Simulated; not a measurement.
# HfSnGeAu₃: a bulk modulus from differences

It was reached by relaxing an invented guess, and it needn't be the stable form of this composition.

Level of theory: DFT PBE, scalar-relativistic, plane waves, PAW. Cutoff 420 eV, Γ-centred 6×6×6 mesh (6-atom cell), Gaussian smearing of 0.10 eV, no spin polarisation.

```xyz
6
Lattice="5.4612 0.0000 0.0000 -2.7306 4.7296 0.0000 0.0000 0.0000 5.4307" Properties=species:S:1:pos:R:3 pbc="T T T"
Hf    2.7306    1.5765    4.2862
Sn    0.0000    3.1530    0.3750
Ge    2.7306    1.5765    1.5532
Au   -1.3794    3.9494    3.2064
Au    0.0000    1.5603    3.2064
Au    1.3794    3.9494    3.2064
```

The cell was set to several volumes, with shape and atoms relaxed at each where symmetry leaves them free. Pressure is positive in compression, and energies count from the lowest row. No row has a gap on its mesh.

```csv
row,V (Å³/atom),P (GPa),ΔE (meV/atom)
1,20.573,14.09,106.8
2,21.274,?,?
3,21.976,5.68,22.9
4,22.677,2.56,5.2
5,23.378,-0.01,0.0
6,24.080,-2.11,5.0
7,24.781,-3.81,18.3
8,25.716,-5.53,46.2
```

Question: Find B = −V·ΔP/ΔV from rows 4 and 6 and from rows 1 and 3, and from the two its slope B′ and its value B0 at zero pressure.

Answer: Rows 4 and 6 give −(22.677 + 24.080)/2 × (-2.11 − (2.56))/(24.080 − 22.677) = 77.8 GPa at a mean pressure of 0.23 GPa. Rows 1 and 3 give −(20.573 + 21.976)/2 × (5.68 − (14.09))/(21.976 − 20.573) = 127.5 GPa at a mean pressure of 9.88 GPa. So B′ = (127.5 − 77.8)/(9.88 − (0.23)) = 5.15 and B0 = 77.8 − 5.15 × (0.23) = 76.6 GPa. A third-order Birch–Murnaghan fit to all the energies gives B0 = 77.3 GPa and B′ = 5.7.

Question: Estimate the pressure and energy of row 2.

Answer: From row 5, V0 = 23.378 × (1 + (-0.01)/76.6) = 23.375 Å³/atom. Murnaghan's form P = (B0/B′)·[(V0/V)^B′ − 1] gives (76.6/5.15) × [(23.375/21.274)^5.15 − 1] = 9.28 GPa; the computed pressure is 9.48 GPa, so the estimate is off by -0.20 GPa. The work of compression from row 3, with the mean of the two pressures, gives ΔE = 22.9 + (9.28 + 5.68)/2 × (21.976 − 21.274)/160.2 × 1000 = 55.7 meV/atom (1 eV/Å³ = 160.2 GPa); the computed value is 55.7 meV/atom.

These runs have no spin–orbit coupling, which can matter for Au and Hf. All volumes keep the k mesh of the relaxed cell. A structure relaxed within its symmetry needn't be a true minimum.

Wall times with 6 atoms in the input, where recorded: PBE fixed-volume relaxation (7 runs), 2.2 to 4 min each; PBE cell relaxation (2 runs), 3.6 to 4 min each. They ran on one thread of Arm Neoverse V1. Launch command: `dft run input.yaml --threads 1 --pin off --max-ram 2560MiB --backend cpu --events-out ev --progress --plain --runs-dir out`. This isn't a like-for-like benchmark. The hosts were shared with other jobs. The program was a development build.
